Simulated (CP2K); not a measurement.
# CdS at PBE/SZV: moving one setting at a time

Aim: start from a run with usual settings and see what each changed setting does to the results.

Program: CP2K 2026.2. Level of theory: PBE/SZV, atoms fixed, no spin polarisation. These are calculated values, not measurements.

## (1) Starting point

It takes space group P6_3/mmc (No. 194, hexagonal). Conventional cell: a = 4.409 Å, b = 4.409 Å, c = 5.748 Å, α = 90.00°, β = 90.00°, γ = 120.00°. Around Cd (site symmetry -6m2) lie 5 S at 2.55 to 2.87 Å. S (site symmetry -6m2) is surrounded by 5 Cd at 2.55 to 2.87 Å.

Structure file:

```
CELL_PARAMETERS angstrom
4.40853 0.00000 0.00000
-2.20426 3.81790 0.00000
0.00000 0.00000 5.74812
ATOMIC_POSITIONS crystal
Cd 0.33333 0.66667 0.25000
Cd 0.66667 0.33333 0.75000
S 0.66667 0.33333 0.25000
S 0.33333 0.66667 0.75000
```

The structure type (flat hexagonal layers, h-BN or h-MgO type) is imposed and need not be the compound's stable one.

## (2) The reference run

A small atomic basis brings errors of its own in gap and pressure, and the grid adds noise to the pressure.

The input, run.inp:

```
&GLOBAL
 PROJECT run
 RUN_TYPE ENERGY_FORCE
 PRINT_LEVEL LOW
&END GLOBAL
&FORCE_EVAL
 METHOD QS
 STRESS_TENSOR ANALYTICAL
 &DFT
  BASIS_SET_FILE_NAME BASIS_MOLOPT
  POTENTIAL_FILE_NAME GTH_POTENTIALS
  &QS
   EXTRAPOLATION USE_GUESS
  &END QS
  &MGRID
   CUTOFF 350
   REL_CUTOFF 50
  &END MGRID
  &XC
   &XC_FUNCTIONAL PBE
   &END XC_FUNCTIONAL
  &END XC
  &KPOINTS
   SCHEME MONKHORST-PACK 5 5 5
   SYMMETRY F
   FULL_GRID F
  &END KPOINTS
  &SCF
   ADDED_MOS 10
   EPS_SCF 1e-6
   MAX_SCF 80
   &DIAGONALIZATION
   &END DIAGONALIZATION
   &MIXING
    METHOD BROYDEN_MIXING
    ALPHA 0.3
   &END MIXING
   &SMEAR
    METHOD FERMI_DIRAC
    ELECTRONIC_TEMPERATURE [K] 232
   &END SMEAR
   &PRINT
    &ITERATION_INFO
    &END ITERATION_INFO
   &END PRINT
  &END SCF
  &PRINT
   &BAND_STRUCTURE
    FILE_NAME bands.bs
    ADDED_MOS 6
    &KPOINT_SET
     UNITS B_VECTOR
     SPECIAL_POINT 0.00000000 0.00000000 0.00000000
     NPOINTS 0
    &END KPOINT_SET
    &KPOINT_SET
     UNITS B_VECTOR
     SPECIAL_POINT 0.50000000 0.00000000 0.00000000
     NPOINTS 0
    &END KPOINT_SET
    &KPOINT_SET
     UNITS B_VECTOR
     SPECIAL_POINT 0.33333333 0.33333333 0.00000000
     NPOINTS 0
    &END KPOINT_SET
    &KPOINT_SET
     UNITS B_VECTOR
     SPECIAL_POINT 0.00000000 0.00000000 0.50000000
     NPOINTS 0
    &END KPOINT_SET
    &KPOINT_SET
     UNITS B_VECTOR
     SPECIAL_POINT 0.50000000 0.00000000 0.50000000
     NPOINTS 0
    &END KPOINT_SET
    &KPOINT_SET
     UNITS B_VECTOR
     SPECIAL_POINT 0.33333333 0.33333333 0.50000000
     NPOINTS 0
    &END KPOINT_SET
   &END BAND_STRUCTURE
  &END PRINT
 &END DFT
 &SUBSYS
  &CELL
   A 4.40852961 0.00000000 0.00000000
   B -2.20426481 3.81789864 0.00000000
   C -0.00000000 0.00000000 5.74811818
  &END CELL
  &COORD
   SCALED
   Cd 0.33333333 0.66666667 0.25000000
   Cd 0.66666667 0.33333333 0.75000000
   S 0.66666667 0.33333333 0.25000000
   S 0.33333333 0.66666667 0.75000000
  &END COORD
  &KIND Cd
   BASIS_SET SZV-MOLOPT-SR-GTH
   POTENTIAL GTH-PBE
  &END KIND
  &KIND S
   BASIS_SET SZV-MOLOPT-SR-GTH
   POTENTIAL GTH-PBE
  &END KIND
 &END SUBSYS
 &PRINT
  &STRESS_TENSOR
  &END STRESS_TENSOR
  &FORCES
  &END FORCES
 &END PRINT
&END FORCE_EVAL
```

Started as:

```
cp2k.psmp -i run.inp
```

Log (excerpt; [...] marks lines left out):

```text
CP2K| version string:                                       CP2K version 2026.2
[...]
                             - Atoms:                                          4
[...]
                             - Spherical basis functions:                     26
[...]
 Number of electrons:                                                         36
[...]
     1 NoMix/Diag. 0.30E+00    0.4     0.87682191      -112.2628856109 -1.12E+02
[...]
    10 Broy./Diag. 0.30E+00    0.4     0.00000046      -112.4877283076  7.56E-06
  *** SCF run converged in    10 steps ***
[...]
  Overlap energy of the core charge distribution:               0.00000000032739
  Self energy of the core charge distribution:               -196.07419812646702
  Core Hamiltonian energy:                                     60.13598874640144
  Hartree energy:                                              41.38812200735904
  Exchange-correlation energy:                                -17.93764093521677
  Electronic entropic energy:                                  -0.00000000003795
  Fermi energy:                                                 0.18656607474680
  Total energy:                                              -112.48772830763387
  Total energy (extrapolated to T->0):                       -112.48772830761490
[...]
 ENERGY| Total FORCE_EVAL ( QS ) energy [hartree]           -112.487732057522138
 FORCES| Atomic forces [hartree/bohr]
 FORCES|   Atom     x               y               z               |f|
 FORCES|      1  6.58951232E-09  3.68863176E-09 -1.09982278E-12   7.55166724E-09
 FORCES|      2 -6.58952577E-09  8.23087108E-09  1.10287467E-12   1.05436753E-08
 FORCES|      3 -9.64651098E-09  6.57532216E-09 -3.27229027E-12   1.16743328E-08
 FORCES|      4  9.64651955E-09 -1.84938440E-08  3.27350207E-12   2.08585142E-08
 FORCES| Sum    -4.86993543E-15  9.81040688E-13  4.26369489E-15
 FORCES| Total atomic force                                       9.81062040E-13
 STRESS| Analytical stress tensor [bar]
 STRESS|                        x                   y                   z
 STRESS|      x       -3.54507007284E+03   1.96244792715E-01  -7.93967799876E-09
 STRESS|      y        1.96244792715E-01  -3.54478986436E+03   1.15960199607E-08
 STRESS|      z       -7.93967799876E-09   1.15960199607E-08   2.38801048999E+04
 STRESS| 1/3 Trace                                             5.59674832089E+03
 STRESS| Determinant                                           3.00090016996E+11
[...]
```

It took 6.5 s on 2 threads of Arm Neoverse V2, shared host; peak memory 0.26 GiB.

Gap 0.56 eV; pressure 0.6 GPa.

## (3) Change: XC_FUNCTIONAL = BP

Edit run.inp of step 2 so:

```diff
@@ -19,3 +19,3 @@
   &XC
-   &XC_FUNCTIONAL PBE
+   &XC_FUNCTIONAL BP
    &END XC_FUNCTIONAL
```

Started as:

```
cp2k.psmp -i run.inp
```

Log (excerpt; [...] marks lines left out):

```text
CP2K| version string:                                       CP2K version 2026.2
[...]
                             - Atoms:                                          4
[...]
                             - Spherical basis functions:                     26
[...]
 Number of electrons:                                                         36
[...]
     1 NoMix/Diag. 0.30E+00    0.5     0.86685084      -112.4226577137 -1.12E+02
[...]
    10 Broy./Diag. 0.30E+00    0.5     0.00000033      -112.6461573958  7.89E-06
  *** SCF run converged in    10 steps ***
[...]
  Overlap energy of the core charge distribution:               0.00000000032739
  Self energy of the core charge distribution:               -196.07419812646702
  Core Hamiltonian energy:                                     60.13479383901742
  Hartree energy:                                              41.38917709536108
  Exchange-correlation energy:                                -18.09593020401711
  Electronic entropic energy:                                  -0.00000000005947
  Fermi energy:                                                 0.18223797888115
  Total energy:                                              -112.64615739583772
  Total energy (extrapolated to T->0):                       -112.64615739580799
[...]
 ENERGY| Total FORCE_EVAL ( QS ) energy [hartree]           -112.646159985779278
 FORCES| Atomic forces [hartree/bohr]
 FORCES|   Atom     x               y               z               |f|
 FORCES|      1  6.76086986E-09  3.62092260E-09 -1.19194939E-12   7.66944869E-09
 FORCES|      2 -6.76087909E-09  8.35307466E-09  1.19488846E-12   1.07463177E-08
 FORCES|      3 -1.02691654E-08  6.59824019E-09 -2.61201529E-12   1.22062500E-08
 FORCES|      4  1.02691746E-08 -1.85855993E-08  2.60311991E-12   2.12339458E-08
 FORCES| Sum     8.89642013E-18 -1.33618391E-11 -5.95630716E-15
 FORCES| Total atomic force                                       1.33618404E-11
[...]
```

Run time: 6.1 s. Hardware: 2 threads of Arm Neoverse V2, shared host; peak memory 0.26 GiB.

Totals of another method or basis aren't compared here.

## (4) Change: KPOINTS = 4x4x4

Edit run.inp of step 3 so:

```diff
@@ -19,3 +19,3 @@
   &XC
-   &XC_FUNCTIONAL BP
+   &XC_FUNCTIONAL PBE
    &END XC_FUNCTIONAL
@@ -23,3 +23,3 @@
   &KPOINTS
-   SCHEME MONKHORST-PACK 5 5 5
+   SCHEME MONKHORST-PACK 4 4 4
    SYMMETRY F
```

Started as:

```
cp2k.psmp -i run.inp
```

Log (excerpt; [...] marks lines left out):

```text
CP2K| version string:                                       CP2K version 2026.2
[...]
                             - Atoms:                                          4
[...]
                             - Spherical basis functions:                     26
[...]
 Number of electrons:                                                         36
[...]
     1 NoMix/Diag. 0.30E+00    0.2     0.90595388      -112.2628856109 -1.12E+02
[...]
    10 Broy./Diag. 0.30E+00    0.3     0.00000052      -112.4883520638  2.35E-06
  *** SCF run converged in    10 steps ***
[...]
  Overlap energy of the core charge distribution:               0.00000000032739
  Self energy of the core charge distribution:               -196.07419812646702
  Core Hamiltonian energy:                                     60.13190223750868
  Hartree energy:                                              41.39080207251792
  Exchange-correlation energy:                                -17.93685824767710
  Electronic entropic energy:                                  -0.00000000000000
  Fermi energy:                                                 0.19130508723127
  Total energy:                                              -112.48835206379013
  Total energy (extrapolated to T->0):                       -112.48835206379013
[...]
 ENERGY| Total FORCE_EVAL ( QS ) energy [hartree]           -112.488354316344285
 FORCES| Atomic forces [hartree/bohr]
 FORCES|   Atom     x               y               z               |f|
 FORCES|      1  8.00981754E-06 -4.61865820E-06 -1.09809478E-12   9.24603594E-06
 FORCES|      2 -8.00762788E-06  4.62840333E-06  1.10253210E-12   9.24901193E-06
 FORCES|      3  1.16059776E-04 -6.70032288E-05 -3.27401993E-12   1.34012328E-04
 FORCES|      4 -1.16061965E-04  6.69934848E-05  3.27785682E-12   1.34009353E-04
 FORCES| Sum    -1.84453472E-13  1.12893988E-12  8.27421381E-15
 FORCES| Total atomic force                                       1.14393916E-12
[...]
```

It took 4.4 s on 2 threads of Arm Neoverse V2, shared host; peak memory 0.26 GiB.

Against the reference run the gap moves by 0.00 eV and the energy by -4.2 meV/atom.

## (5) Change: KPOINTS = 2x2x2

Edit run.inp of step 4 so:

```diff
@@ -23,3 +23,3 @@
   &KPOINTS
-   SCHEME MONKHORST-PACK 4 4 4
+   SCHEME MONKHORST-PACK 2 2 2
    SYMMETRY F
```

Started as:

```
cp2k.psmp -i run.inp
```

Log (excerpt; [...] marks lines left out):

```text
CP2K| version string:                                       CP2K version 2026.2
[...]
                             - Atoms:                                          4
[...]
                             - Spherical basis functions:                     26
[...]
 Number of electrons:                                                         36
[...]
     1 NoMix/Diag. 0.30E+00    0.1     2.01501743      -112.2628856109 -1.12E+02
[...]
    11 Broy./Diag. 0.30E+00    0.2     0.00000094      -112.4995627124 -1.26E-05
  *** SCF run converged in    11 steps ***
[...]
  Overlap energy of the core charge distribution:               0.00000000032739
  Self energy of the core charge distribution:               -196.07419812646702
  Core Hamiltonian energy:                                     60.08694804182893
  Hartree energy:                                              41.41853726727276
  Exchange-correlation energy:                                -17.93084989539273
  Electronic entropic energy:                                  -0.00000000000000
  Fermi energy:                                                 0.23269227815781
  Total energy:                                              -112.49956271243067
  Total energy (extrapolated to T->0):                       -112.49956271243067
[...]
 ENERGY| Total FORCE_EVAL ( QS ) energy [hartree]           -112.499558126533955
 FORCES| Atomic forces [hartree/bohr]
 FORCES|   Atom     x               y               z               |f|
 FORCES|      1  2.73574650E-03 -1.57945381E-03 -1.11983942E-12   3.15895288E-03
 FORCES|      2 -2.73570566E-03  1.57946786E-03  1.12052912E-12   3.15892453E-03
 FORCES|      3  5.02446323E-04 -2.90108182E-04 -3.30639008E-12   5.80185371E-04
 FORCES|      4 -5.02487160E-04  2.90094129E-04  3.30801172E-12   5.80213711E-04
 FORCES| Sum     3.90880731E-12 -6.96845403E-12  2.31133201E-15
 FORCES| Total atomic force                                       7.98987681E-12
[...]
```

It took 3.7 s on 2 threads of Arm Neoverse V2, shared host; peak memory 0.25 GiB.

Against the reference run the gap moves by +0.03 eV and the energy by -80.5 meV/atom.

## (6) Change: XC_FUNCTIONAL = OLYP

Edit run.inp of step 5 so:

```diff
@@ -19,3 +19,3 @@
   &XC
-   &XC_FUNCTIONAL PBE
+   &XC_FUNCTIONAL OLYP
    &END XC_FUNCTIONAL
@@ -23,3 +23,3 @@
   &KPOINTS
-   SCHEME MONKHORST-PACK 2 2 2
+   SCHEME MONKHORST-PACK 5 5 5
    SYMMETRY F
```

Started as:

```
cp2k.psmp -i run.inp
```

Log (excerpt; [...] marks lines left out):

```text
CP2K| version string:                                       CP2K version 2026.2
[...]
                             - Atoms:                                          4
[...]
                             - Spherical basis functions:                     26
[...]
 Number of electrons:                                                         36
[...]
     1 NoMix/Diag. 0.30E+00    0.2     0.94641672      -112.3130727944 -1.12E+02
[...]
    10 Broy./Diag. 0.30E+00    0.5     0.00000079      -112.5177306545 -3.61E-06
  *** SCF run converged in    10 steps ***
[...]
  Overlap energy of the core charge distribution:               0.00000000032739
  Self energy of the core charge distribution:               -196.07419812646702
  Core Hamiltonian energy:                                     60.26978756004684
  Hartree energy:                                              41.28417166220798
  Exchange-correlation energy:                                -17.99749175064892
  Electronic entropic energy:                                  -0.00000000000051
  Fermi energy:                                                 0.19568793549269
  Total energy:                                              -112.51773065453425
  Total energy (extrapolated to T->0):                       -112.51773065453399
[...]
 ENERGY| Total FORCE_EVAL ( QS ) energy [hartree]           -112.517731508271538
 FORCES| Atomic forces [hartree/bohr]
 FORCES|   Atom     x               y               z               |f|
 FORCES|      1  3.32106320E-09  4.32715456E-09 -1.16860899E-12   5.45469786E-09
 FORCES|      2 -3.32107492E-09  7.39415453E-09  1.16625539E-12   8.10574248E-09
 FORCES|      3 -7.26568191E-09  5.30460039E-09 -3.85524401E-12   8.99605101E-09
 FORCES|      4  7.26568604E-09 -1.70278214E-08  3.85653249E-12   1.85131550E-08
 FORCES| Sum    -7.58754605E-15 -1.91190461E-12 -1.06512551E-15
 FORCES| Total atomic force                                       1.91191997E-12
[...]
```

Run time: 5.2 s. Hardware: 2 threads of Arm Neoverse V2, shared host; peak memory 0.26 GiB.

Totals of another method or basis aren't compared here.

## (7) Change: CUTOFF = 280

Edit run.inp of step 6 so:

```diff
@@ -15,3 +15,3 @@
   &MGRID
-   CUTOFF 350
+   CUTOFF 280
    REL_CUTOFF 50
@@ -19,3 +19,3 @@
   &XC
-   &XC_FUNCTIONAL OLYP
+   &XC_FUNCTIONAL PBE
    &END XC_FUNCTIONAL
```

Started as:

```
cp2k.psmp -i run.inp
```

Log (excerpt; [...] marks lines left out):

```text
CP2K| version string:                                       CP2K version 2026.2
[...]
                             - Atoms:                                          4
[...]
                             - Spherical basis functions:                     26
[...]
 Number of electrons:                                                         36
[...]
     1 NoMix/Diag. 0.30E+00    0.2     0.87682027      -112.2629358295 -1.12E+02
[...]
    10 Broy./Diag. 0.30E+00    0.4     0.00000046      -112.4877785249  7.55E-06
  *** SCF run converged in    10 steps ***
[...]
  Overlap energy of the core charge distribution:               0.00000000032739
  Self energy of the core charge distribution:               -196.07419812646702
  Core Hamiltonian energy:                                     60.13599292308906
  Hartree energy:                                              41.38811876056759
  Exchange-correlation energy:                                -17.93769208240104
  Electronic entropic energy:                                  -0.00000000003795
  Fermi energy:                                                 0.18656605584237
  Total energy:                                              -112.48777852492196
  Total energy (extrapolated to T->0):                       -112.48777852490299
[...]
 ENERGY| Total FORCE_EVAL ( QS ) energy [hartree]           -112.487782269148894
 FORCES| Atomic forces [hartree/bohr]
 FORCES|   Atom     x               y               z               |f|
 FORCES|      1 -9.00287177E-08  5.94722463E-08 -4.22930881E-15   1.07898647E-07
 FORCES|      2  9.00287196E-08 -4.75528776E-08 -3.68744851E-15   1.01815748E-07
 FORCES|      3  2.31533361E-08 -1.23622180E-08  1.02375880E-15   2.62469314E-08
 FORCES|      4 -2.31533251E-08  4.44256905E-10 -5.21815704E-15   2.31575868E-08
 FORCES| Sum     1.30084414E-14  1.40756370E-12 -1.21111556E-14
 FORCES| Total atomic force                                       1.40767591E-12
[...]
```

It took 4.1 s on 2 threads of Arm Neoverse V2, shared host; peak memory 0.21 GiB.

Against the reference run the gap moves by 0.00 eV and the energy by -0.3 meV/atom.

## (8) Change: CUTOFF = 60

Edit run.inp of step 7 so:

```diff
@@ -15,3 +15,3 @@
   &MGRID
-   CUTOFF 280
+   CUTOFF 60
    REL_CUTOFF 50
```

Started as:

```
cp2k.psmp -i run.inp
```

Log (excerpt; [...] marks lines left out):

```text
CP2K| version string:                                       CP2K version 2026.2
[...]
                             - Atoms:                                          4
[...]
                             - Spherical basis functions:                     26
[...]
 Number of electrons:                                                         36
[...]
     1 NoMix/Diag. 0.30E+00    0.2     0.87733680      -112.2757332159 -1.12E+02
[...]
    10 Broy./Diag. 0.30E+00    0.2     0.00000047      -112.5006267079  7.25E-06
  *** SCF run converged in    10 steps ***
[...]
  Overlap energy of the core charge distribution:               0.00000000032739
  Self energy of the core charge distribution:               -196.07419812646702
  Core Hamiltonian energy:                                     60.13793929368747
  Hartree energy:                                              41.38659207217837
  Exchange-correlation energy:                                -17.95095994761383
  Electronic entropic energy:                                  -0.00000000003545
  Fermi energy:                                                 0.18667203124170
  Total energy:                                              -112.50062670792308
  Total energy (extrapolated to T->0):                       -112.50062670790535
[...]
 ENERGY| Total FORCE_EVAL ( QS ) energy [hartree]           -112.500630468569923
 FORCES| Atomic forces [hartree/bohr]
 FORCES|   Atom     x               y               z               |f|
 FORCES|      1  7.26706422E-05 -4.19488027E-05  7.04005771E-02   7.04006271E-02
 FORCES|      2 -7.26706516E-05  4.19606284E-05 -7.04005775E-02   7.04006275E-02
 FORCES|      3  2.49589303E-04 -1.44099264E-04  1.91295438E-03   1.93454229E-03
 FORCES|      4 -2.49589326E-04  1.44087282E-04 -1.91295446E-03   1.93454148E-03
 FORCES| Sum    -3.26034526E-11 -1.56065947E-10 -5.13747949E-10
 FORCES| Total atomic force                                       5.37918693E-10
[...]
```

Wall time 3.3 s (2 threads of Arm Neoverse V2, shared host); peak memory 0.16 GiB.

Against the reference run the gap moves by 0.00 eV and the energy by -87.7 meV/atom. The forces reach 3.6 eV/Å, against 0.00 before, so the run is unsound even where the gap looks unmoved.

## (9) Results

| change | ends | gap (eV) | energy (meV/atom) | pressure (GPa) | time |
| --- | --- | --- | --- | --- | --- |
| none | converged | 0.56 | 0 | 0.6 | 6.5 s |
| XC_FUNCTIONAL = BP | converged | -0.02 | – | +0.3 | 6.1 s |
| KPOINTS = 4x4x4 | converged | 0.00 | -4.2 | 0.0 | 4.4 s |
| KPOINTS = 2x2x2 | converged | +0.03 | -80.5 | -0.7 | 3.7 s |
| XC_FUNCTIONAL = OLYP | converged | +0.20 | – | +1.1 | 5.2 s |
| CUTOFF = 280 | converged | 0.00 | -0.3 | 0.0 | 4.1 s |
| CUTOFF = 60 | converged | 0.00 | -87.7 | +1.4 | 3.3 s |

The first row holds values, the others changes from it. Keys are the program's: temperature in eV (tblite) or K (CP2K), cutoffs in Ry, CUTOFP in Å. Among the numerical settings, CUTOFF = 60 moves the energy most (-87.7 meV/atom). The changed runs test settings; they are no properties of the crystal.
